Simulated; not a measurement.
Computed with an electronic-structure code, DFT PBE, scalar-relativistic, plane waves, PAW. Cutoff 420 eV, Γ-centred meshes of about 0.25 Å⁻¹ or finer for metals and 0.3 Å⁻¹ for insulators (2π included), Gaussian smearing. No spin polarisation.

Relaxed structures of Be2S3, with energies over the first row. Coordination counts S atoms around Be (those within 1.25 times the shortest such distance or 1.15 times the sum of covalent radii; a slash parts the counts of unlike sites).

```csv
#,form,sites,V (Å³/atom),coordination,ΔE (meV/atom)
1,C2,"Be 4c; S 4c, 2a",16.0,Be 4,0
2,C2/m,"Be 4i, 4i; S 4i, 4i, 4i",18.7,Be 4,15
3,P-4m2,"Be 2g; S 2f, 1a",16.7,Be 4,34
4,Cc,"Be 4a, 4a; S 4a, 4a, 4a",21.2,Be 3/4,43
5,Cmc2_1,"Be 4a, 4a; S 4a, 8b",16.8,Be 4/5,84
```

A further structure, relaxed alike:

```cif
data_structure
_symmetry_space_group_name_H-M 'Imm2'
_symmetry_Int_Tables_number 44
_cell_length_a 3.4865
_cell_length_b 7.9206
_cell_length_c 5.6714
_cell_angle_alpha 90.000
_cell_angle_beta 90.000
_cell_angle_gamma 90.000
_cell_volume 156.62
loop_
_atom_site_label
_atom_site_type_symbol
_atom_site_symmetry_multiplicity
_atom_site_Wyckoff_symbol
_atom_site_fract_x
_atom_site_fract_y
_atom_site_fract_z
_atom_site_occupancy
Be1 Be 4 d 0.00000 0.32658 0.01693 1
S1 S 4 d 0.50000 0.35061 0.23248 1
S2 S 2 b 0.00000 0.50000 0.75119 1
```

Q: Where does it fall in the ranking, and at what energy?

A: It is the highest, 148 meV/atom above row 1, with space group Imm2 (No. 44) and 15.7 Å³/atom. Counting S atoms around Be, this cell and row 1 both have Be 4. This cell and row 1 both hold S–S pairs. Around Be lie 4 S at 2.04–2.14 Å; S on a site of symmetry m has 3 Be at 2.14 Å, 1 S at 2.37 Å and 1 S at 2.78 Å; around S on a site of symmetry mm2 lie 2 Be at 2.04 Å and 2 S at 2.78 Å.

Weakly bound directions are ill-defined at this level, which has no dispersion term (C2/m, Cmc2_1), and this can change margins and order among such cells. With atoms moved at random, row 3 (by 33 meV/atom) fell into a lower structure and row 1 and row 2 came back. Row 4, row 5 and the further cell had no clear such test and can be saddle points.

Wall time of the runs, where recorded: PBE cell relaxation (6 runs, 5 to 10 atoms), 33 s to 6.7 min each on one thread; PBE phonon run, 2.1 min on 3 threads. They ran on Intel Xeon Platinum 8488C (Sapphire Rapids). Launch command of the longest: `dft run input.yaml --threads 1 --pin off --max-ram 2560MiB --backend cpu --events-out ev --progress --plain --runs-dir out`. The times give a sense of scale, and aren't a controlled comparison. The hosts were shared, so the times are rough. The program was a development build.
